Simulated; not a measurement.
Here are 2 structures of SnSe2, each relaxed with r2SCAN. No spin polarisation and no zero-point or thermal terms; whether a cell exists isn't addressed.

- 1T monolayer: in-plane lattice: a = 3.835 Å, b = 3.835 Å, γ = 120.0°; thickness between the outer nuclei 3.15 Å. Sn has 6 Se at 2.72 Å; Se has 3 Sn at 2.72 Å.
- 2H monolayer: the sheet's in-plane cell has a = 3.760 Å, b = 3.760 Å (γ = 120.0°), and its outermost atoms lie 3.41 Å apart along the normal. Sn has 6 Se at 2.76 Å; Se has 3 Sn at 2.76 Å.

Question: Which is lowest in energy with r2SCAN, and by how much?

Answer: Among these cells the lowest with r2SCAN is 1T monolayer, 295 meV an atom below the next, 2H monolayer. Other structures, not computed here, could lie lower.

Question: Does the order change among the functionals that relaxed these cells?

Answer: Not for the lowest cell. PBEsol, LDA, PBE agree on the lowest cell. PBEsol: 1T monolayer 0, 2H monolayer 269 meV an atom. LDA: 1T monolayer 0, 2H monolayer 272 meV an atom.

Question: What gaps does HSE06 give on these cells?

Answer: 1T monolayer: 1.49 i (Γ–M (0.26) → M); 2H monolayer: 0.62 i (Γ → M) (eV; d direct, i indirect).

Question: What gaps does PBE give on these cells?

Answer: 1T monolayer: 0.85 i (Γ–M (0.30) → M); 2H monolayer: 0.06 i (Γ → M) (eV; d direct, i indirect).

No spin-orbit coupling is included; it can move band edges with weight on the heavy atoms by tenths of an eV.

Where an edge lies off the special points, it is a point of the mesh or the k point where a search put PBE's edge or least direct gap, reused for the other functionals, whose own edges may lie a little apart.

Gaps or overlaps of about a tenth of an eV are at the limit of these meshes: between the points read a gap can be smaller or closed.

The meshes of the hybrids are coarse, so their gaps aren't converged to the digits shown.

Cost: 16 timed runs behind this (inputs of 3 atoms) took 7.6 s to 1.8 min of wall time each (median 24 s), on 2 threads of AMD EPYC 7R13 (Zen 3), plus one NVIDIA H100 GPU for 12 of the runs. Among them: PBE band structure (2 runs), 11 s each on 2 threads; PBEsol relaxation (2 runs), 11 s to 1.8 min each on one NVIDIA H100 GPU, with 2 threads. Each time covers all that its run computed. The hosts were shared with other jobs. The program was a development build.
